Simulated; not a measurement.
# ScAs — XPS core lines

Cell: a structure deposited in the COD, its atoms then relaxed with PBE in this cell, repeated to a supercell; a hole's nearest image is 7.7 Å away.

Space group Fm-3m (No. 225); a = 5.4640 Å.

| site | Wyckoff | site symmetry | x | y | z |
| --- | --- | --- | --- | --- | --- |
| Sc1 | 4a | m-3m | 0.0000 | 0.0000 | 0.0000 |
| As9 | 4b | m-3m | 0.5000 | 0.5000 | 0.5000 |

One atom of each set is listed; the run and its k-mesh use a cell of 16 atoms with edges of 7.73, 7.73, 7.73 Å.

All values are calculated (DFT, PBE, plane waves and PAW, scalar-relativistic, 420 eV cutoff, Γ-centred 4×4×4 k-points, Fermi–Dirac smearing 0.05 eV), not measured.

Each value is a total-energy difference between the cell with one core hole and the ground state (ΔSCF), counted from the Fermi energy. The valence electrons get no spin in the cell with the hole, so they can't polarise against the unpaired core electron; that puts absolute values high, by some tenths of an eV and in some cases by about 1 eV.

(1) What binding energies does the calculation give for Sc 2p, As 3d?

Absolute PBE values can be off by an eV or more. Multiplets, satellites and widths aren't calculated.

Hardware: 1 thread of AMD EPYC 9R45 (Zen 5) (x86_64; 90 cores open to the job, memory cap 2.5 GiB, no GPU), a shared host with a load of 0.5 a core. Wall time 30 s, CPU time 30 s, peak memory 0.93 GiB.

Results:

(1) 

| line | atom | first shell | E_B (eV) | j = l + ½ / j = l − ½ (eV) |
| --- | --- | --- | --- | --- |
| Sc 2p | 1 | 6 As at 2.73 Å | 398.7 | 397.2 / 401.7 |
| As 3d | 9 | 6 Sc at 2.73 Å | 40.2 | 39.9 / 40.6 |

For p, d and f shells E_B is the weighted mean of the two lines, whose splitting comes from the free atom's Dirac orbitals.
